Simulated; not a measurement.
# Ti₅Si₂S, before and after

The guess for Ti₅Si₂S was made by a generator: random cell by space group and Wyckoff sites (I4/mmm, No. 139). Lengths were set from tabulated atomic sizes, so they are only a guess.

start.cif

```cif
data_structure
_symmetry_space_group_name_H-M 'P 1'
_symmetry_Int_Tables_number 1
_cell_length_a 5.8437
_cell_length_b 5.8437
_cell_length_c 5.8437
_cell_angle_alpha 107.322
_cell_angle_beta 107.322
_cell_angle_gamma 113.862
_cell_volume 152.94
loop_
_atom_site_label
_atom_site_type_symbol
_atom_site_fract_x
_atom_site_fract_y
_atom_site_fract_z
_atom_site_occupancy
Ti1 Ti 0.19757 0.19757 0.39515 1
Ti2 Ti 0.80243 0.80243 0.60485 1
Ti3 Ti 0.19757 0.80243 0.00000 1
Ti4 Ti 0.80243 0.19757 0.00000 1
Ti5 Ti 0.50000 0.50000 0.00000 1
Si1 Si 0.75000 0.25000 0.50000 1
Si2 Si 0.25000 0.75000 0.50000 1
S1 S 0.00000 0.00000 0.00000 1
```

Theory: DFT PBE, scalar-relativistic, plane waves, PAW. Cutoff 420 eV, Gaussian smearing, Γ-centred meshes. Cell and atoms relax first on a coarse mesh, the cell is then made exact in the group found at 0.06 to 0.08 Å, and last on a converged mesh; the steps can't lower the symmetry of their start. Collinear spin, starting moments Ti 1.0 (×5) μB; the moments died out early, so the last step has no spin.

end.cif

```cif
data_structure
_symmetry_space_group_name_H-M 'P 1'
_symmetry_Int_Tables_number 1
_cell_length_a 5.6340
_cell_length_b 5.6340
_cell_length_c 5.6340
_cell_angle_alpha 102.042
_cell_angle_beta 102.042
_cell_angle_gamma 125.644
_cell_volume 129.28
loop_
_atom_site_label
_atom_site_type_symbol
_atom_site_fract_x
_atom_site_fract_y
_atom_site_fract_z
_atom_site_occupancy
Ti1 Ti 0.22569 0.22569 0.45137 1
Ti2 Ti 0.77431 0.77431 0.54863 1
Ti3 Ti 0.22569 0.77431 0.00000 1
Ti4 Ti 0.77431 0.22569 0.00000 1
Ti5 Ti 0.50000 0.50000 0.00000 1
Si1 Si 0.75000 0.25000 0.50000 1
Si2 Si 0.25000 0.75000 0.50000 1
S1 S 0.00000 0.00000 0.00000 1
```

The symmetry stays I4/mmm (No. 139). The volume per atom shrinks by 15.5 %, from 19.1 to 16.2 Å³. The shortest distance goes from 1.94 Å (Ti–S) to 2.26 Å (Ti–S). The ratio c/a of the conventional cell changes by a factor of 0.79.

```yaml
Volume_per_atom: 16.16 Å³
Density: 4.21 g/cm³
Energy_over_the_elements: −0.33 eV/atom
Gap_on_the_8×8×8_mesh_of_the_8-atom_cell: 0 eV (a metal)
```

The zero of energy is the elements' standard structures at the same level; no fitted shifts are applied.

The last run used Gaussian smearing of 0.10 eV. The reference form of S is held partly by dispersion forces, which this level lacks. Symmetry constrained the relaxation, so the result can be a saddle point. Another cell of the same search, in P4/mmm, lies 196 meV/atom lower, so this cell isn't the stable form at this level.

Cost: 3 of the runs behind this (PBE cell relaxation; inputs of 8 atoms) took 2.7 to 3.2 min of wall time each, on one thread of Arm Neoverse N1. Launch command: `dft run input.yaml --threads 1 --pin off --max-ram 2560MiB --backend cpu --events-out ev --progress --plain --runs-dir out`. The hosts were shared with other jobs. The program was a development build.
